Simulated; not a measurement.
What does the program print for the nuclei with this input?

The cell is an entry of the Crystallography Open Database (COD) whose atoms were relaxed with PBE, the cell held.

```yaml
crystal:
  lattice:
    - [-3.2585, 3.2585, 5.9365]
    - [3.2585, -3.2585, 5.9365]
    - [3.2585, 3.2585, -5.9365]
  atoms:
    - { symbol: Ta, position: [0.814977938, 0.314977938, 0.8292631892] }
    - { symbol: Ta, position: [0.314977938, 0.4857147488, 0.5] }
    - { symbol: Ta, position: [0.4857147488, 0.9857147488, 0.1707368108] }
    - { symbol: Ta, position: [0.9857147488, 0.814977938, 0.5] }
    - { symbol: Ta, position: [0.685022062, 0.5142852512, 0.5] }
    - { symbol: Ta, position: [0.185022062, 0.685022062, 0.1707368108] }
    - { symbol: Ta, position: [0.0142852512, 0.185022062, 0.5] }
    - { symbol: Ta, position: [0.5142852512, 0.0142852512, 0.8292631892] }
    - { symbol: Ta, position: [0.0, 0.0, 0.0] }
    - { symbol: Ta, position: [0.5, 0.5, 0.0] }
    - { symbol: Si, position: [0.25, 0.25, 0.0] }
    - { symbol: Si, position: [0.75, 0.75, 0.0] }
    - { symbol: Si, position: [0.8698842313, 0.3698842313, 0.2397684625] }
    - { symbol: Si, position: [0.3698842313, 0.1301157687, 0.5] }
    - { symbol: Si, position: [0.1301157687, 0.6301157687, 0.7602315375] }
    - { symbol: Si, position: [0.6301157687, 0.8698842313, 0.5] }
kpoints:
  mp_grid: { grid: [8, 8, 8] }
scf:
  occupations: { method: fermi_dirac, width: 0.05 }
hamiltonian:
  xc: lda
  pseudopotentials: { kind: paw }
output:
  forces: true
  stress: true
  populations: true
  efg: { quadrupole_moments_barn: { Ta: 3.17 }, contact_densities: true }
```

```sh
dft run input.yaml --threads 4 --pin off --max-ram 8192MiB --backend cpu --events-out ev --progress --plain --runs-dir out
```

Of the output, the block on the nuclei alone is shown; the set-up, the SCF iterations, energies, forces and stress are cut. One atom of each set with nearly equal values is shown.

```
--- PAW observables at the nuclei: V_zz in 10²¹ V/m², potentials from the cell's mean, atoms counted from 1 ---
  atom   1  Ta V_zz =    -9.565842   η = 0.7478   by run symmetry: allowed   C_q = -733.2243 MHz
            electrostatic potential = -14498.507927 V   contact ρ = 8123669.271167 e/Å³
  atom   9  Ta V_zz =   +13.026063   η = 0.0000   by run symmetry: allowed   C_q = +998.4511 MHz
            electrostatic potential = -14499.034993 V   contact ρ = 8123683.589463 e/Å³
  atom  11  Si V_zz =    +1.984741   η = 0.0000   by run symmetry: allowed
            electrostatic potential = -1373.331806 V   contact ρ = 12690.043572 e/Å³
  atom  13  Si V_zz =    +2.300097   η = 0.6877   by run symmetry: allowed
            electrostatic potential = -1373.910261 V   contact ρ = 12690.146239 e/Å³
```

Hardware: 4 threads of Intel Xeon Platinum 8488C (Sapphire Rapids) (x86_64; 16 cores open to the job, memory cap 8.0 GiB, no GPU), a shared host with a load of 0.5 a core. Wall time 26 s, CPU time 99 s, peak memory 1.5 GiB.

At this cell the LDA pressure is -6 GPa, so with LDA the cell would shrink if it were relaxed. With no gap above 0.1 eV, as in a metal, the gradients converge slowly in k; expect changes of a tenth or more on a denser mesh. Without spin–orbit coupling the gradients at and beside Ta can be off by some per cent, at some sites by more.
